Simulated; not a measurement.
**Zn started in the widest void in β-Si3N4, 43 atoms, charge +2**

These are results of an electronic-structure code, DFT, PBEsol, PAW, plane waves, not measurements.

Command (of this form; memory limits and the device number are left out):

```sh
dft run in.yaml --threads 8 --pin off --runs-dir r --events-out ev --progress --plain --backend cuda
```

The input less its lattice and atoms:

```yaml
crystal:
  symmetry: { detect: false }
kpoints:
  mp_grid: { grid: [1, 1, 1], shift: [0.25, 0.25, 0.25] }
hamiltonian:
  xc: pbesol
total_charge: 2
scf:
  occupations: { method: fermi_dirac, width: 0.01 }
relax:
  f_tol: 0.03
  max_steps: 80
  escape_saddle: false
  adjacent_minimum: "off"
output:
  forces: true
  eigenvalues: true
  populations: true
  charged_corrections: { epsilon: 8 }
```

Start:

```xyz
43
Lattice="7.6247 0.0000 0.0000 -3.8124 6.6032 0.0000 0.0000 0.0000 8.7313" Properties=species:S:1:pos:R:3 pbc="T T T"
Si   -1.5544    5.0696    0.7423
Si   -1.5870    5.0746    3.5819
Si   -1.6056    5.0816    6.5631
Si    0.1935    2.6714    0.7249
Si    0.2027    2.6905    3.6013
Si    0.2087    2.6694    6.5179
Si    1.3950    5.4557    0.7046
Si    1.3628    5.4483    3.6483
Si    1.3418    5.4420    6.5460
Si    5.3897    1.5217    2.1587
Si    5.4377    1.5245    5.0751
Si    5.3752    1.5322    7.9801
Si    3.6009    3.8648    2.2215
Si    3.5961    3.9201    5.1138
Si    3.5919    3.9086    7.9828
Si    2.4479    1.1499    2.1957
Si    2.4357    1.1649    5.0812
Si    2.4582    1.1471    7.9958
N     0.0060    4.4194    0.7608
N    -0.0176    4.3974    3.5917
N    -0.0132    4.3994    6.5653
N     3.8159    2.1858    2.1426
N     3.8257    2.1966    5.0660
N     3.7949    2.2177    8.0229
N     2.3809    0.1657    0.7322
N     2.4292    0.1941    3.6650
N     2.3880    0.2052    6.5064
N     6.2671    1.9830    0.7668
N     6.2739    1.9498    3.6335
N     6.2489    1.9616    6.5210
N     2.7657    4.4630    0.7277
N     2.7781    4.4123    3.5854
N     2.8261    4.4585    6.5683
N     1.4262    6.4101    2.2092
N     1.4242    6.4008    5.1270
N     1.4303    6.4067    7.9988
N    -2.4424    4.6396    2.1762
N    -2.4549    4.6186    5.0824
N    -2.4242    4.6204    7.9991
N     1.0125    2.1892    2.1937
N     1.0095    2.1962    5.0989
N     1.0406    2.1670    8.0409
Zn    0.2167    0.4949    3.9170
```

Steps:

| step | energy less the first (eV) | largest force component (eV/Å) |
| --- | --- | --- |
| start | 0.000 | 5.072 |
| 1 | -1.461 | 2.608 |
| 2 | -2.191 | 0.481 |
| 3 | -2.313 | 0.146 |
| 4 | -2.336 | 0.109 |
| 5 | -2.339 | 0.098 |
| 6 | -2.340 | 0.053 |
| 7 | -2.341 | 0.010 |

A structure on the way, about -2.19 eV from the start:

```
Si N Zn
1.0
     7.62472    0.00000    0.00000
    -3.81236    6.60320    0.00000
     0.00000    0.00000    8.73130
Si N Zn
18 24 1
Direct
  0.17532 0.76681 0.08124
  0.17173 0.76154 0.41475
  0.17578 0.76708 0.75197
  0.23244 0.40579 0.08016
  0.24196 0.41603 0.41348
  0.23194 0.40559 0.75103
  0.59362 0.82505 0.08157
  0.59312 0.83129 0.41524
  0.59304 0.82657 0.75171
  0.82469 0.23293 0.24510
  0.82637 0.23702 0.58690
  0.82642 0.23355 0.91700
  0.76958 0.59668 0.24764
  0.76938 0.59748 0.58604
  0.76887 0.59508 0.91700
  0.41057 0.17608 0.24548
  0.41322 0.17429 0.58695
  0.40935 0.17485 0.91682
  0.33379 0.66563 0.08397
  0.33600 0.66996 0.41894
  0.33411 0.66500 0.74587
  0.66924 0.33705 0.25444
  0.66961 0.33852 0.57705
  0.66871 0.33537 0.91678
  0.33219 0.02980 0.08331
  0.31156 0.03052 0.41665
  0.33661 0.02964 0.74995
  0.97195 0.30175 0.08317
  0.97329 0.28198 0.41707
  0.97170 0.30352 0.75035
  0.70109 0.67164 0.08374
  0.71486 0.68797 0.41623
  0.69754 0.66931 0.75045
  0.66699 0.97232 0.24949
  0.67552 0.97332 0.58283
  0.66881 0.97157 0.91685
  0.02994 0.69899 0.24945
  0.03068 0.70905 0.58211
  0.03012 0.69910 0.91603
  0.29783 0.32590 0.25043
  0.28492 0.31258 0.58070
  0.30144 0.32904 0.91510
  0.02749 0.03077 0.45148
```

End:

```xyz
43
Lattice="7.6247 0.0000 0.0000 -3.8124 6.6032 0.0000 0.0000 0.0000 8.7313" Properties=species:S:1:pos:R:3 pbc="T T T"
Si   -1.5885    5.0707    0.7135
Si   -1.5871    5.0176    3.6410
Si   -1.5884    5.0709    6.5690
Si    0.2299    2.6981    0.7143
Si    0.2755    2.7223    3.6412
Si    0.2298    2.6981    6.5688
Si    1.3679    5.4603    0.7142
Si    1.3228    5.4892    3.6409
Si    1.3679    5.4600    6.5680
Si    5.4116    1.5446    2.1547
Si    5.4118    1.5447    5.1272
Si    5.4180    1.5488    8.0069
Si    3.6003    3.9292    2.1532
Si    3.5997    3.9289    5.1283
Si    3.5919    3.9315    8.0067
Si    2.4499    1.1657    2.1548
Si    2.4502    1.1654    5.1273
Si    2.4464    1.1597    8.0069
N     0.0022    4.4064    0.7400
N     0.0034    4.4042    3.6417
N     0.0021    4.4063    6.5417
N     3.8212    2.2180    2.2418
N     3.8214    2.2179    5.0410
N     3.8199    2.2161    8.0072
N     2.4168    0.2030    0.7336
N     2.2117    0.1931    3.6412
N     2.4174    0.2031    6.5488
N     6.2682    1.9899    0.7346
N     6.3848    1.8053    3.6414
N     6.2680    1.9903    6.5483
N     2.7782    4.4401    0.7347
N     2.8798    4.6361    3.6411
N     2.7773    4.4386    6.5478
N     1.3790    6.4197    2.1855
N     1.3803    6.4197    5.0962
N     1.4020    6.4198    8.0067
N    -2.4338    4.6151    2.1864
N    -2.4351    4.6172    5.0951
N    -2.4440    4.6281    8.0065
N     1.0554    2.2010    2.1851
N     1.0544    2.1996    5.0971
N     1.0458    2.1874    8.0068
Zn    0.0130    0.0087    3.6468
```

The calculation finished and met its thresholds.

Time: 11 s of wall time on one NVIDIA GB300 with 8 processor threads, on a host shared with other runs; peak host memory 1.8 GiB.

(1) How much energy did the relaxation gain, and which atom moved most?

The one k point has no symmetry partners, which can distort the end along one axis.

## Answers

(1) 2.34 eV in 7 steps, from a start with small random displacements (neighbours that lie too close to an added atom are first pushed off); atom 43 (Zn) moved 0.59 Å, the median atom 0.05 Å (drift of the whole cell removed).
